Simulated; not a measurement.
The calculation used DFT PBE, scalar-relativistic, plane waves, PAW. Cutoff 420 eV, Γ-centred meshes of about 0.25 Å⁻¹ or finer for metals and 0.3 Å⁻¹ for insulators (2π included), Gaussian smearing. No spin polarisation.

All energies are static (0 K, no zero-point motion).

Compare these two cells of HPbNO₄, each relaxed at this level.

1.

```yaml
crystal:
  lattice:
    - [-2.44756, 2.44756, 3.22810]
    - [2.44756, -2.44756, 3.22810]
    - [2.44756, 2.44756, -3.22810]
  atoms:
    - { symbol: H, position: [0.25000, 0.75000, 0.50000] }
    - { symbol: Pb, position: [0.00000, 0.00000, 0.00000] }
    - { symbol: N, position: [0.50000, 0.50000, 0.00000] }
    - { symbol: O, position: [0.26989, 0.16453, 0.68760] }
    - { symbol: O, position: [0.47693, 0.58229, 0.31240] }
    - { symbol: O, position: [0.83547, 0.52307, 0.10537] }
    - { symbol: O, position: [0.41771, 0.73011, 0.89463] }
```

2.

```yaml
crystal:
  lattice:
    - [0.00000, 4.90379, 5.50333]
    - [2.49437, 0.00000, 5.50333]
    - [2.49437, 4.90379, 0.00000]
  atoms:
    - { symbol: H, position: [0.31147, 0.31147, 0.68853] }
    - { symbol: Pb, position: [0.97966, 0.97966, 0.02034] }
    - { symbol: N, position: [0.70076, 0.70076, 0.29923] }
    - { symbol: O, position: [0.08276, 0.56557, 0.91724] }
    - { symbol: O, position: [0.56557, 0.08276, 0.43443] }
    - { symbol: O, position: [0.76546, 0.54232, 0.45768] }
    - { symbol: O, position: [0.54232, 0.76546, 0.23453] }
```

Question: Which would you expect to be lower, and how large is the difference?

Answer: Cell 2 is lower, by 179 meV/atom. Cell 1 has space group I-4 (No. 82), 11.1 Å³/atom and a gap of 2.89 eV on its mesh; cell 2 has space group Fmm2 (No. 42), 19.2 Å³/atom and a gap of 2.05 eV. Counting O atoms around H, N and Pb (those within 1.25 times the shortest such distance or 1.15 times the sum of covalent radii; the shortest distance is added where it is long for a bond), cell 1 has H 4 from 1.7 Å, Pb 8 from 2.5 Å, N 4 and cell 2 has H 2, Pb 2, N 2. In cell 1, H has 4 O at 1.71 Å, 4 N at 2.93 Å and 4 Pb at 2.93 Å (long contacts); Pb has 8 O at 2.54–2.67 Å and 4 H at 2.93 Å; around N lie 4 O at 1.40 Å; around O lie 1 N at 1.40 Å, 1 H at 1.71 Å, 3 O at 2.28–2.30 Å, 2 Pb at 2.54–2.67 Å and 2 O at 2.67 Å. In cell 2, H has 2 O at 1.21 Å; Pb is surrounded by 2 O at 2.14 Å; N has 2 O at 1.21 Å; around O on its first site lie 1 H at 1.21 Å, 1 N at 1.87 Å and 1 Pb at 2.14 Å; 1 more site not described. Both come from trial cells of a structure search, whose lowest cell (P1, 14.1 Å³/atom) lies 150 meV/atom below the lower of the two.

Weakly bound directions are ill-defined at this level, which has no dispersion term (Fmm2), and this can change margins and order among such cells. These runs have no spin–orbit coupling, which can matter for Pb. Kohn–Sham gaps at this level usually fall short of measured ones. The missing spin–orbit coupling can work the other way here. With hydrogen, zero-point motion can shift such differences by 10 meV/atom or more. Cells relaxed within their symmetry can be saddle points. Some structure types and database cells were kept out of the candidates from the start, so a known form may be missing.

Timing: 3 of the runs behind this (PBE cell relaxation; inputs of 7 atoms) needed 39 s to 8.5 min of wall time each, on one thread of Intel Xeon 6975P-C (Granite Rapids). Launch command: `dft run input.yaml --threads 1 --pin off --max-ram 2560MiB --backend cpu --events-out ev --progress --plain --runs-dir out`. The hosts were shared with other jobs. The program was a development build.
